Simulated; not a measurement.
# Zn started in the widest void in β-Si3N4, 43 atoms, charge +1 (first site at 0.068, 0.075, 0.448 in fractions of the cell)

All numbers come from an electronic-structure code (PAW, plane waves, no spin–orbit coupling) at the single k point (¼, ¼, ¼) without its symmetry partners. The atoms were relaxed with PBEsol in a fixed cell; other functionals are single points on those atoms unless said otherwise. The valence top and gap of the host come from its small cell on a dense mesh, with the band extrema sought between the mesh points, lined up by the mean potential, PBEsol gap 4.19 eV, HSE06 gap 5.76 eV. The charge correction uses an assumed dielectric constant of 8.

Cell: a = 7.625 Å, b = 7.625 Å, c = 8.731 Å, α = 90.00°, β = 90.00°, γ = 120.00°.

Nearest atoms after relaxation, from the placed atom (for vacancies from the middle of the vacant sites): N at 2.42 Å, N at 2.43 Å, N at 2.45 Å, Si at 2.72 Å, Si at 2.72 Å, Si at 2.73 Å, N at 2.76 Å, N at 2.77 Å.

Chemical potentials μ are those of reference phases of the elements at zero temperature by the same functional (the usual solids, diamond for C, grey Sn, and the molecules H2, N2, O2, F2, Cl2, Br2 and S8).

```csv
functional,E(defect) − E(host) − Σ nμ + q·E_VBM (eV),monopole (eV),alignment (eV),formation energy at E_F = VBM (eV),moment (μB),"wall time, shared host"
PBEsol,1.06,0.33,0.50,1.89,1.0,7.3 s on NVIDIA GB300 (relaxation)
HSE06,0.49,0.33,0.51,1.33,1.0,17 s on NVIDIA GB300
```

HSE06 one-electron levels near the gap (the ten most localised at most), from the host's valence top, not corrected for the charge's images:

| level (eV) | spin | filling | atoms sharing it | element of the atom with most weight |
| --- | --- | --- | --- | --- |
| 2.41 | up | 1.00 | 4.2 | Zn |
| 3.94 | down | 0.00 | 4.1 | Zn |
| 5.68 | up | 0.00 | 7.2 | Zn |

All elements are taken at their own reference at once; growth conditions shift these energies, within the limits that competing phases set.

One k point and a cell of this size can leave errors of several tenths of an eV in such numbers.
